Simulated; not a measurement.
# SnSb2Te4: the cost of one run

Program: an electronic-structure code. Level of theory: DFT PBE+D3(BJ), scalar-relativistic, plane waves, PAW. These are calculated values, not measurements.

## Step 1: The system as given

Symmetry: R-3m, No. 166, trigonal system. Conventional cell: a = 4.310 Å, b = 4.310 Å, c = 41.700 Å, α = 90.00°, β = 90.00°, γ = 120.00°. Sn (site symmetry -3m) has 6 Te at 3.23 Å as nearest neighbours. Sb (site symmetry 3m) has 6 Te at 3.18 to 3.23 Å as nearest neighbours. Te (site symmetry 3m) has 3 Te at 3.03 Å and 3 Sb at 3.18 Å as nearest neighbours. Te (site symmetry 3m) is surrounded by 3 Sn at 3.23 Å and 3 Sb at 3.23 Å.

Structure file:

```
Sn Sb Te
1.0
     2.15500    1.24419   13.90000
    -2.15500    1.24419   13.90000
     0.00000   -2.48838   13.90000
Sn Sb Te
1 2 4
Direct
  0.00000 0.00000 0.00000
  0.43200 0.43200 0.43200
  0.56800 0.56800 0.56800
  0.14600 0.14600 0.14600
  0.85400 0.85400 0.85400
  0.28400 0.28400 0.28400
  0.71600 0.71600 0.71600
```

The structure rests on an entry of the Crystallography Open Database; cell or positions may have been set otherwise for this series.

## Step 2: Relaxing cell and atoms: SnSb2Te4, no spin

input.yaml reads:

```yaml
crystal:
  lattice:
    - [2.155, 1.2441898301, 13.9]
    - [-2.155, 1.2441898301, 13.9]
    - [0.0, -2.4883796602, 13.9]
  atoms:
    - { symbol: Sn, position: [0.0, 0.0, 0.0] }
    - { symbol: Sb, position: [0.432, 0.432, 0.432] }
    - { symbol: Sb, position: [0.568, 0.568, 0.568] }
    - { symbol: Te, position: [0.146, 0.146, 0.146] }
    - { symbol: Te, position: [0.854, 0.854, 0.854] }
    - { symbol: Te, position: [0.284, 0.284, 0.284] }
    - { symbol: Te, position: [0.716, 0.716, 0.716] }
scf:
  occupations: { method: gaussian, width: 0.03 }
output:
  forces: true
  stress: true
  eigenvalues: true
hamiltonian:
  xc: pbe
  dispersion: d3bj
kpoints:
  mp_grid: { grid: [8, 8, 8] }
relax:
  f_tol: 0.001
  max_steps: 60
  cell: { stress_tol: 0.02, p_target: 0 }
```

Started as:

```
dft run input.yaml --threads 4 --pin off --max-ram 16384MiB --backend cpu --events-out ev --progress --plain --runs-dir out
```

Q: Estimate wall time and peak memory on 4 threads of Intel Xeon Platinum 8259CL at 2.50GHz (Skylake/Cascade Lake), shared host.

About 2.3 min, with a peak of 1.2 GiB.
